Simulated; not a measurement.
SnSe₂ as a 2H monolayer: a relaxation of cell and atoms in a plane-wave code (HSE06). The starting cell comes from a relaxation with r2SCAN.

The input:
```yaml
crystal:
  lattice:
    - [3.7599180831, 0.0, 0.0]
    - [-1.8799590415, 3.2561845761, 0.0]
    - [0.0, 0.0, 30.5319178408]
  atoms:
    - { symbol: Sn, position: [0.3333333333, 0.6666666667, 0.2947734907] }
    - { symbol: Se, position: [0.6666666667, 0.3333333333, 0.3505999524] }
    - { symbol: Se, position: [0.6666666667, 0.3333333333, 0.2389470291] }
  periodic: [true, true, false]
kpoints:
  mp_grid: { grid: [6, 6, 1] }
hamiltonian:
  xc: hse06
scf:
  occupations: { method: fermi_dirac, width: 0.02 }
relax:
  f_tol: 0.005
  cell: {}
output:
  write_density: true
  write_potential: true
  elf: true
  volumetric_format: npy
```

It took 100 s on 1 × NVIDIA H100 80GB HBM3 with 2 threads of AMD EPYC 7R13 Processor (Zen 3), with other jobs on the host, load about 1.7 per core; peak host memory 3.8 GiB.

The output, standing remarks left out:
```
Functional definition: HSE06
Crystal: 3 atoms, lattice volume = 373.802 Å³
Basis set: ecut = 420 eV, 7351 PW (Γ)
Bands: 28, of which v1, the nominal top of the filled ones, is band 23 counted from 1 (22 counted from 0)
Symmetry: 12 space group operations
Space group: P-6m2 (ITA 187)
k-points: 7 of 36 (time reversal used)
Exchange kernel: α = 0.2500, screened, ω = 0.2079 Å⁻¹, Wigner–Seitz truncation, v(0) = 1046.5697 eV·Å³, q-mesh 6×6×1
relax step 1: F+E_penalty+E_count = -16969.59664342 eV  max|allowed force component| = 1.922e-1 eV/Å  Δτ_max = 0.0000 Å  P = -0.489 N/m  Ω = 373.802 Å³
relax step 2: F+E_penalty+E_count = -16969.57582896 eV  max|allowed force component| = 6.077e-1 eV/Å  Δτ_max = 0.0530 Å  P = -0.080 N/m  Ω = 373.638 Å³  (rejected)
relax step 3: F+E_penalty+E_count = -16969.60033990 eV  max|allowed force component| = 1.125e-2 eV/Å  Δτ_max = 0.0119 Å  P = -0.158 N/m  Ω = 372.064 Å³
relax step 4: F+E_penalty+E_count = -16969.60055545 eV  max|allowed force component| = 4.220e-3 eV/Å  Δτ_max = 0.0006 Å  P = -0.021 N/m  Ω = 371.181 Å³
relax step 5: F+E_penalty+E_count = -16969.60041974 eV  max|allowed force component| = 4.272e-3 eV/Å  Δτ_max = 0.0000 Å  P = -0.020 N/m  Ω = 371.181 Å³  (SCF on a basis re-selected at this cell)
hybrid SCF converged: 2 outer / 7 inner (+0 warm-up)
Free energy (F): -16969.600420 eV
Fermi energy:    -5.766456 eV
--- Forces (eV/Å), atoms counted from 1 ---
  atom   1  Sn      0.00000      0.00000      0.00000
  atom   2  Se      0.00000      0.00000      0.00427
  atom   3  Se      0.00000      0.00000    -0.00427
--- 2D stress c σ (N/m, compression-positive) ---
       -0.020495       0.000000       0.000000
        0.000000      -0.020495       0.000000
        0.000000       0.000000       0.000000
  P = ½ c Tr σ = -0.0205 N/m
--- Relaxed structure (4 steps of the walk, 3 accepted, 1 SCFs on fresh bases) ---
  F+E_penalty+E_count = -16969.60041974 eV   max|allowed force component| = 4.272e-3 eV/Å
  cell:  # Å, volume = 371.1810 Å³
    - [3.746714, 0.000000, 0.000000]
    - [-1.873357, 3.244749, 0.000000]
    - [0.000000, 0.000000, 30.531918]
  atoms:
    - { symbol: Sn, position: [0.333333, 0.666667, 0.294773] }
    - { symbol: Se, position: [0.666667, 0.333333, 0.350188] }
    - { symbol: Se, position: [0.666667, 0.333333, 0.239359] }
```

Planar averages along the third cell vector, from rho_z.tsv and v_z.tsv (valence density with its augmentation; electrostatic potential energy of an electron):
```csv
z (Å),ρ (e/Å³),v_es (eV)
3.11,0.0000,0.00
3.82,0.0001,0.00
4.24,0.0002,0.00
4.81,0.0013,-0.03
5.23,0.0045,-0.09
5.80,0.0243,-0.49
6.22,0.0816,-1.74
6.78,0.3815,-6.76
7.35,1.6020,-8.34
7.77,0.5478,-8.98
8.34,0.3711,-9.79
8.76,0.8851,-8.31
9.33,0.7425,-8.86
9.75,0.3348,-9.68
10.32,0.7356,-8.83
10.74,1.5847,-8.20
11.31,0.2789,-6.12
11.87,0.0632,-1.32
12.30,0.0184,-0.37
12.86,0.0034,-0.07
13.29,0.0009,-0.02
13.85,0.0002,0.00
14.28,0.0001,0.00
14.84,0.0000,0.00
```

The walk took 4 steps and changed the area by -0.7 %. The last SCF, on a fresh basis, lies 1.3 meV an atom below the first. Final cell: in-plane lattice: a = 3.747 Å, b = 3.747 Å, γ = 120.0°; thickness between the outer nuclei 3.38 Å. Sn is surrounded by 6 Se at 2.75 Å; Se is surrounded by 3 Sn at 2.75 Å.

(Calculated; spin-unpolarised; the phase may be known or hypothetical.)
